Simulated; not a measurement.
Method: DFT PBE, scalar-relativistic, plane waves, PAW. All cells share a 420 eV cutoff and Γ-centred k meshes spaced at most about 0.3 Å⁻¹ (about 0.25 or finer for metals, 2π included). No spin polarisation.

These are static total energies at zero pressure.

Question: Which of these relaxed structures of Zn₄SO₃ is the lowest in energy?
A.

```
Zn S O
1.0
     3.42370    0.00000    0.00000
    -1.71185    2.96501    0.00000
     0.00000    0.00000   11.10118
Zn S O
4 1 3
Direct
  0.66667 0.33333 0.03205
  0.66667 0.33333 0.49178
  0.00000 0.00000 0.26205
  0.00000 0.00000 0.72330
  0.00000 0.00000 0.93561
  0.66667 0.33333 0.21123
  0.66667 0.33333 0.67205
  0.00000 0.00000 0.44194
```

B.

```
Zn S O
1.0
     4.82028    0.00000    0.00000
     0.00000    4.82028    0.00000
     0.00000    0.00000    4.82028
Zn S O
4 1 3
Direct
  0.72936 0.72936 0.27064
  0.72936 0.27064 0.72936
  0.27064 0.72936 0.72936
  0.27064 0.27064 0.27064
  0.00000 0.00000 0.00000
  0.00000 0.50000 0.50000
  0.50000 0.00000 0.50000
  0.50000 0.50000 0.00000
```

C.

```
Zn S O
1.0
     3.32449    0.00000    0.00000
     0.00000    3.32449    0.00000
     0.00000    0.00000    8.69189
Zn S O
4 1 3
Direct
  0.00000 0.00000 0.77437
  0.50000 0.50000 0.00000
  0.00000 0.00000 0.22563
  0.50000 0.50000 0.50000
  0.00000 0.00000 0.50000
  0.00000 0.00000 0.00000
  0.50000 0.50000 0.23215
  0.50000 0.50000 0.76785
```

Answer: B. The next of these, A, lies 16 meV/atom higher. Forms: B P-43m; A P3m1; C P4/mmm. Counting O or S atoms around Zn (for each partner element, those within 1.25 times its shortest distance or 1.15 times the sum of covalent radii, where it is the nearest in units of that sum or under 1.3; a plus sign parts groups by distance over the sum of covalent radii; a slash parts the counts of unlike sites): B has Zn 4; A has Zn 4; C has Zn 2+4/4+2. All come from invented guesses. The lowest form computed isn't among them: it has S and O ordered on zinc blende sites, space group P-4m2 (No. 115), 14.0 Å³/atom and lies 10 meV/atom below the best shown.

The k mesh leaves some 4 meV/atom of noise in the energy of each metallic cell. Cells relaxed within their symmetry can be saddle points. Some structure types and database cells were kept out of the candidates from the start, so a known form may be missing.
